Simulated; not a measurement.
# Trial structures of Si7Mo: starts and ends

Theory: DFT PBE, scalar-relativistic, plane waves, PAW. All cells share a 420 eV cutoff and Γ-centred k meshes spaced about 0.3 Å⁻¹ or finer (0.25 for metals, 2π included). Collinear spin in cells that started with moments and kept them past the coarse steps, no spin elsewhere.

Each guess was relaxed in cell and atoms at zero pressure, within the symmetry of its start. All energies are static (0 K, no zero-point motion). Coordination counts Si atoms around Mo (those within 1.25 times the shortest such distance or 1.15 times the sum of covalent radii, 1.27 where that leaves under three).

| guess | made from | start group | V start (Å³/atom) | end group | V end (Å³/atom) | coordination at the end | gap on mesh (eV) | E over the lowest end (meV/atom) |
| --- | --- | --- | --- | --- | --- | --- | --- | --- |
| 1 | random cell | Amm2 | 19.0 | Amm2 | 15.9 | Mo 8 | 0 | 146 |
| 2 | a cell proposed by chemical analogy | P4/mmm | 14.8 | P4/mmm | 14.2 | Mo 10 | 0 | 0 |
| 3 | random cell | C2 | 17.4 | C222 | 15.5 | Mo 8 | 0 | 78 |
| 4 | random cell | P-6m2 | 18.8 | ? | ? | ? | ? | ? |
| 5 | random cell | P6/mmm | 15.8 | P6/mmm | 15.1 | Mo 12 | 0 | 157 |
| 6 | a cell proposed by chemical analogy | Fm-3m | 14.8 | Fm-3m | 14.0 | Mo 12 | 0 | 155 |

Guess 4 as it starts:

```cif
data_structure
_symmetry_space_group_name_H-M 'P-6m2'
_symmetry_Int_Tables_number 187
_cell_length_a 4.2810
_cell_length_b 4.2810
_cell_length_c 9.4860
_cell_angle_alpha 90.000
_cell_angle_beta 90.000
_cell_angle_gamma 120.000
_cell_volume 150.56
loop_
_atom_site_label
_atom_site_type_symbol
_atom_site_symmetry_multiplicity
_atom_site_Wyckoff_symbol
_atom_site_fract_x
_atom_site_fract_y
_atom_site_fract_z
_atom_site_occupancy
Si1 Si 2 g 0.00000 0.00000 0.25936 1
Si2 Si 2 h 0.33333 0.66667 0.61562 1
Si3 Si 1 c 0.33333 0.66667 0.00000 1
Si4 Si 2 i 0.66667 0.33333 0.14076 1
Mo1 Mo 1 b 0.00000 0.00000 0.50000 1
```

**Question.** Predict the end of this guess and its energy over the lowest end.

**Answer.** It ends in space group P-6m2 (No. 187), with a = 3.671 Å, c = 10.990 Å, 16.0 Å³/atom and no gap. It lies 18 meV/atom over the lowest end, above guess 2 and below guess 3. Counting Si atoms around Mo, this end has Mo 8 and the lowest (guess 2) has Mo 10. This end holds Si–Si nets (shortest 2.49 Å); the lowest (guess 2) holds Si–Si bonds in all directions (shortest 2.51 Å).

```cif
data_structure
_symmetry_space_group_name_H-M 'P-6m2'
_symmetry_Int_Tables_number 187
_cell_length_a 3.6711
_cell_length_b 3.6711
_cell_length_c 10.9898
_cell_angle_alpha 90.000
_cell_angle_beta 90.000
_cell_angle_gamma 120.000
_cell_volume 128.27
loop_
_atom_site_label
_atom_site_type_symbol
_atom_site_symmetry_multiplicity
_atom_site_Wyckoff_symbol
_atom_site_fract_x
_atom_site_fract_y
_atom_site_fract_z
_atom_site_occupancy
Si1 Si 2 g 0.00000 0.00000 0.25534 1
Si2 Si 2 h 0.33333 0.66667 0.62577 1
Si3 Si 1 c 0.33333 0.66667 0.00000 1
Si4 Si 2 i 0.66667 0.33333 0.12581 1
Mo1 Mo 1 b 0.00000 0.00000 0.50000 1
```

The zero of energy is the elements' standard structures at the same level; no fitted shifts are applied.

**Question.** Is the lowest end bound against the elements?

**Answer.** No: its formation energy is +0.18 eV/atom. A positive value: parting into the elements would lower its energy.

For metals, differences of a few meV/atom aren't resolved. With atoms moved at random, P4/mmm and C222 came back. Without a clear test, and held by symmetry: P-6m2, Amm2, Fm-3m and P6/mmm. A lower structure may well exist outside this small set. Some types were kept out of the candidates beforehand, so the set may lack a known form.

The positive formation energy probably reflects what silicon gives up at this composition. Elemental silicon is held by short, directional tetrahedral bonds, whereas the shortest Si–Si contacts in the two lowest ends, 2.51 and 2.49 Å, are stretched beyond a normal single bond. Together with the dense packing and the absent gap, this suggests delocalised, metallic bonding in over-coordinated silicon, as in its high-pressure forms. With only one Mo per seven Si, Mo 4d–Si 3p bonding is too dilute to repay that cost.

Neither density nor Mo coordination alone orders the energies. The densest end, guess 6, lies 155 meV/atom up, and the eight-coordinate ends spread from 18 to 146 meV/atom. The arrangement of the silicon framework therefore seems to matter at least as much as the shell around Mo.

The comparison with the elements also understates the instability: MoSi₂ is a strongly bound compound, so separation into MoSi₂ and silicon would be more favourable still. The ranking thus orders unstable candidates and doesn't identify a likely equilibrium phase.

Run times: 12 of the runs behind this (inputs of 8 atoms; 1 unconverged or failed) lasted 5.7 s to 6.8 min of wall time each (median 59 s), on one thread of Intel Xeon Platinum 8488C (Sapphire Rapids). Launch command: `dft run input.yaml --threads 1 --pin off --max-ram 2560MiB --backend cpu --events-out ev --progress --plain --runs-dir out`. The hosts were shared with other jobs. The program was a development build.
